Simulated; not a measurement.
Computed with DFT PBE, scalar-relativistic, plane waves, PAW. Settings: cutoff 420 eV, Γ-centred meshes spaced at most about 0.3 Å⁻¹, and about 0.25 Å⁻¹ or finer for metals (2π included), Gaussian smearing. No spin polarisation in the final relaxations.

All energies are static (0 K, no zero-point motion).

Two forms of TaAl3O were relaxed alike.

A.

```xyz
5
Lattice="5.6076 0.0000 0.0000 -2.8038 4.8563 0.0000 0.0000 0.0000 3.8499" Properties=species:S:1:pos:R:3 pbc="T T T"
Ta    0.0000    0.0000    1.9249
Al    2.8038    0.0000    1.9249
Al   -1.4019    2.4282    1.9249
Al    1.4019    2.4282    1.9249
O     0.0000    0.0000    0.0000
```

B.

```xyz
5
Lattice="2.5428 1.4681 4.5676 -2.5428 1.4681 4.5676 0.0000 -2.9362 4.5676" Properties=species:S:1:pos:R:3 pbc="T T T"
Ta    0.0000    0.0000    0.0000
Al    0.0000   -1.4681    2.2838
Al    1.2714    0.7340    2.2838
Al   -1.2714    0.7340    2.2838
O     0.0000    0.0000    6.8513
```

Question: Which would you expect to be lower, and how large is the difference?

Answer: A is lower, by 1.15 eV/atom. A has space group P6/mmm (No. 191), 21.0 Å³/atom and no gap on its mesh; B has space group R-3m (No. 166), 20.5 Å³/atom and no gap. Counting Al or Ta atoms around O (for each partner element, those within 1.25 times its shortest distance or 1.15 times the sum of covalent radii, where it is the nearest in units of that sum or under 1.3; the shortest distance is added where it exceeds 1.18 times the sum of covalent radii), A has O 2 and B has O 6 from 2.5 Å. In A, around Ta lie 2 O at 1.92 Å and 6 Al at 2.80 Å; around Al lie 2 Ta at 2.80 Å and 4 Al at 2.80 Å; O is surrounded by 2 Ta at 1.92 Å. In B, Ta has 6 Al at 2.71 Å; Al is surrounded by 2 O at 2.54 Å, 4 Al at 2.54 Å and 2 Ta at 2.71 Å; around O lie 6 Al at 2.54 Å. Both come from invented guesses. A third cell relaxed alike, in Pm-3m, lies 199 meV/atom below the lower of the two.

Spin–orbit coupling, which can matter for Ta, is left out. Cells relaxed within their symmetry can be saddle points.

Run times: 3 of the runs behind this (PBE cell relaxation; inputs of 5 atoms) took 19 to 74 s of wall time each, on one thread of Arm Neoverse V1. Launch command: `dft run input.yaml --threads 1 --pin off --max-ram 2560MiB --backend cpu --events-out ev --progress --plain --runs-dir out`. The hosts were shared with other jobs. The program was a development build.
